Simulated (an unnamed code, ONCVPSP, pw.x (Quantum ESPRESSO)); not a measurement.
**What a changed setting does to a pw.x run (fcc Ce)**

Potential: optimised norm-conserving Vanderbilt (ONCV), ONCVPSP 4.0.1, LDA (Perdew-Wang 92); core [Kr] 4d10, reference 4f1 5s2 5p6 5d1.5 6s1.5; waves: 5s+6s: rc 2.70 bohr, ncon 5, nbas 10, qcut 5.5 1/bohr, 2 projectors; 5p: rc 2.70 bohr, ncon 5, nbas 9, qcut 5 1/bohr, 2 projectors, debl 3.3 Ha; 5d: rc 3.55 bohr, ncon 5, nbas 10, qcut 3.8 1/bohr, 1 projector; 4f: rc 1.80 bohr, ncon 4, nbas 9, qcut 11.3 1/bohr, 2 projectors, debl 3.3 Ha; local part: polynomial inside 1.50 bohr (lpopt 5, dvloc0 -1 Ha); core correction: Teter function fitted to the true core (icmod 2), fcfact 0.98.

The reference run (k-mesh 12³, cutoffs 120/480 Ry, Fermi–Dirac 0.01 Ry, mixing_beta 0.4, conv_thr 1e-9, no spin) gives -0.22 GPa at 23.346 Å³/atom, where all-electron LAPW gives 0.05 GPa. This run, with its own iteration cap, changes ecutrho/ecutwfc to 1.2, a wrong or extreme entry chosen on purpose.

```
&control
  calculation='scf', prefix='x', pseudo_dir='./', outdir='./tmp', tstress=.true., disk_io='none'
/
&system
  ibrav=0, nat=1, ntyp=1, ecutwfc=120, ecutrho=144, nbnd=14,
  occupations='smearing', smearing='fd', degauss=0.01
/
&electrons
  conv_thr=1e-09, mixing_beta=0.4, electron_maxstep=70
/
ATOMIC_SPECIES
Ce 1.0 Ce.UPF
CELL_PARAMETERS angstrom
  0.00000000 2.26844104 2.26844104
  2.26844104 0.00000000 2.26844104
  2.26844104 2.26844104 0.00000000
ATOMIC_POSITIONS crystal
Ce 0.0000 0.0000 0.0000
K_POINTS automatic
12 12 12 0 0 0
```

```bash
pw.x < Ce.scf.in > Ce.scf.out
```

Problem. How does the run end?

Solution. It converges in 16 iterations; the free energy moves by +0.1 meV/atom and the pressure by -0.01 GPa. Below 4 the density is truncated and F is no longer variational, so a small shift in one case is no licence.

```
Message from routine set_cutoff:
     ecutrho < 4*ecutwfc, are you sure?
     Message from routine setup:
     using ibrav=0 with symmetry is DISCOURAGED, use correct ibrav instead
     lattice parameter (alat)  =       6.0624  a.u.
     unit-cell volume          =     157.5466 (a.u.)^3
     number of electrons       =        12.00
     number of Kohn-Sham states=           14
     kinetic-energy cutoff     =     120.0000  Ry
     charge density cutoff     =     144.0000  Ry
     scf convergence threshold =      1.0E-09
     Exchange-correlation= SLA  PW   NOGX NOGC
     number of k points=    72  Fermi-Dirac smearing, width (Ry)=  0.0100
     iteration #  1     ecut=   120.00 Ry     beta= 0.40
     total energy              =    -109.27836426 Ry
     estimated scf accuracy    <       0.18779959 Ry
     iteration #  2     ecut=   120.00 Ry     beta= 0.40
     total energy              =    -109.31228356 Ry
     estimated scf accuracy    <       0.14130900 Ry
     iteration #  3     ecut=   120.00 Ry     beta= 0.40
     total energy              =    -109.33735893 Ry
     estimated scf accuracy    <       0.00689071 Ry
     [... 10 iterations left out ...]
     iteration # 14     ecut=   120.00 Ry     beta= 0.40
     total energy              =    -109.34023325 Ry
     estimated scf accuracy    <       0.00000085 Ry
     iteration # 15     ecut=   120.00 Ry     beta= 0.40
     total energy              =    -109.34023315 Ry
     estimated scf accuracy    <       0.00000001 Ry
     iteration # 16     ecut=   120.00 Ry     beta= 0.40
     the Fermi energy is    18.0217 ev
!    total energy              =    -109.34023314 Ry
     estimated scf accuracy    <          9.6E-12 Ry
     smearing contrib. (-TS)   =      -0.01147577 Ry
     The total energy is F=E-TS. E is the sum of the following terms:
     one-electron contribution =       4.34784109 Ry
     hartree contribution      =       7.38040791 Ry
     xc contribution           =     -44.04961548 Ry
     ewald contribution        =     -77.00739089 Ry
     convergence has been achieved in  16 iterations
          total   stress  (Ry/bohr**3)                   (kbar)     P=       -2.33
     Message from routine punch:
     Nothing written, as per user request (disk_io='none')
```

The run took about 21 s on one core of a shared server CPU.

Quantum ESPRESSO was version 7.5.
